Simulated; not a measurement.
Level of theory: DFT PBE, scalar-relativistic, plane waves, PAW, and for the lanthanide a 4f-in-core norm-conserving potential. All cells share a 660 eV cutoff and Γ-centred k meshes spaced at most about 0.3 Å⁻¹ (about 0.25 or finer for metals, 2π included). No spin polarisation in the final relaxations.

Temperature and zero-point effects are left out. All come from trial cells, and lower structures may exist.

Question: Order these relaxed structures of Cs2NdSe by energy, lowest first, with the energy over the lowest of them.
A. Space group P6/mmm (No. 191), hexagonal, a = 6.938 Å, c = 5.632 Å. Cs is surrounded by 3 Cs at 4.01 Å and 3 Se at 4.01 Å; Nd has 2 Se at 2.82 Å, 12 Cs at 4.90 Å and 2 Nd at 5.63 Å; around Se lie 2 Nd at 2.82 Å and 6 Cs at 4.01 Å.
B. Space group P4/mmm (No. 123), tetragonal, a = 5.096 Å, c = 6.685 Å. Cs is surrounded by 1 Cs at 3.24 Å, 1 Cs at 3.45 Å, 4 Se at 3.95 Å, 4 Nd at 3.99 Å and 4 Cs at 5.10 Å; Nd is surrounded by 2 Se at 3.34 Å and 8 Cs at 3.99 Å; Se has 2 Nd at 3.34 Å and 8 Cs at 3.95 Å.
C. Space group P4/nmm (No. 129), tetragonal, a = 5.779 Å, c = 16.427 Å. Cs on a site of symmetry -4m2 is surrounded by 4 Cs at 4.09 Å; Cs on a site of symmetry 4mm is surrounded by 1 Nd at 4.21 Å and 4 Se at 4.68 Å; around Nd lie 4 Se at 2.94 Å, 1 Cs at 4.21 Å and 4 Nd at 4.22 Å; Se is surrounded by 4 Nd at 2.94 Å, 4 Se at 4.09 Å and 4 Cs at 4.68 Å.
D. Space group P6_3/mmc (No. 194), hexagonal, a = 4.020 Å, c = 29.104 Å. Cs has 1 Se at 3.20 Å, 6 Cs at 4.02 Å and 3 Nd at 4.69 Å; Nd is surrounded by 6 Nd at 4.02 Å and 6 Cs at 4.69 Å; Se is surrounded by 2 Cs at 3.20 Å and 6 Se at 4.02 Å.

Answer: C (0 meV/atom), A (90 meV/atom), B (397 meV/atom), D (906 meV/atom). Forms: C P4/nmm; A P6/mmm; B P4/mmm; D P6_3/mmc. Counting Cs or Nd atoms around Se (for each partner element, those within 1.25 times its shortest distance or 1.15 times the sum of covalent radii, where it is the nearest in units of that sum or under 1.3; a plus sign parts groups by distance over the sum of covalent radii): C has Se 4+4; A has Se 2+6; B has Se 10; D has Se 2.

In P6/mmm, P4/mmm an odd number of valence electrons (the lanthanide is held trivalent, its 4f shell in the core) allows no gap without spin; another valence of the lanthanide, a larger cell or a magnetic state could open one. A magnetic state wasn't ruled out in cells without spin, among them P6/mmm, P4/mmm. Cells relaxed within their symmetry can be saddle points. Some structure types and database cells were kept out of the candidates from the start, so a known form may be missing.

The lanthanide is trivalent by construction, without f bands, f moments or other valences.

Cost: 4 of the runs behind this (PBE cell relaxation; inputs of 4 to 8 atoms) took 8.7 to 27 min of wall time each, on one thread of Intel Xeon at 2.5 GHz (Skylake/Cascade Lake). Launch command: `dft run input.yaml --threads 1 --pin off --max-ram 2560MiB --backend cpu --events-out ev --progress --plain --runs-dir out`. The hosts were shared with other jobs. The program was a development build.
